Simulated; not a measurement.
**LaBi (zincblende structure)**

Method: r²SCAN, scalar-relativistic; no spin polarisation; PAW, 500 eV, Γ-centred 6×6×6 mesh, 0.05 eV Gaussian smearing; PAW files: the program's generated set soft_2.

```
La Bi
1.0
     0.00000    3.69400    3.69400
     3.69400    0.00000    3.69400
     3.69400    3.69400    0.00000
La Bi
1 1
Direct
  0.00000 0.00000 0.00000
  0.25000 0.25000 0.25000
```

This is a trial structure: such lanthanide and actinide compounds mostly take the rock-salt structure.

The cell above was scaled in volume, its shape and atoms being fixed by the lattice's symmetry. Energies are counted from the cell above.

The cell is relaxed to zero pressure at this level.

```json
{"V (Å³/atom)": "48.39", "ΔE (meV/atom)": "8.6", "P (GPa)": "1.4", "gap on the mesh (eV)": "1.45"}
{"V (Å³/atom)": "49.40", "ΔE (meV/atom)": "2.1", "P (GPa)": "0.7", "gap on the mesh (eV)": "1.47"}
{"V (Å³/atom)": "50.41", "ΔE (meV/atom)": "0.0", "P (GPa)": "0.0", "gap on the mesh (eV)": "1.49"}
{"V (Å³/atom)": "51.41", "ΔE (meV/atom)": "1.9", "P (GPa)": "-0.6", "gap on the mesh (eV)": "1.51"}
{"V (Å³/atom)": "52.42", "ΔE (meV/atom)": "7.5", "P (GPa)": "-1.2", "gap on the mesh (eV)": "1.52"}
{"V (Å³/atom)": "53.94", "ΔE (meV/atom)": "21.9", "P (GPa)": "-1.9", "gap on the mesh (eV)": "1.54"}
```

(1) What do the points give for the equilibrium volume, the bulk modulus and its pressure derivative (third-order Birch–Murnaghan)?

Answer:

(1) V0 = 50.41 Å³/atom, B0 = 32 GPa, B0′ = 4.0.

B0·V0 = 31.8 GPa × 50.41 Å³ = 10.01 eV/atom sets the scale: near the minimum ΔE ≈ ½ B0 V0 x², with x = V/V0 − 1, and a pressure of 0.3 GPa squeezes the volume by about 1 %. At the ends of the curve: x = −4.0 % predicts 8.0 meV/atom and the run gives 8.6; x = +7.0 % predicts 24.5 meV/atom and the run gives 21.9. Compression costs more and expansion less than the parabola says, since the crystal stiffens as it shrinks; B0′ measures that.

Semilocal functionals underestimate band gaps, commonly by a third or more. No spin–orbit coupling, a notable omission for heavy elements.

Timing: 6 of the runs behind this (r2SCAN single point; inputs of 2 atoms) took 3.8 to 26 s of wall time each (median 4 s), on 2 threads of Arm Neoverse V1. Launch command: `dft run input.yaml --threads 2 --pin off --max-ram 2662MiB --backend cpu --events-out ev --progress --plain --runs-dir out`. The hosts were shared with other jobs. The program was a development build.
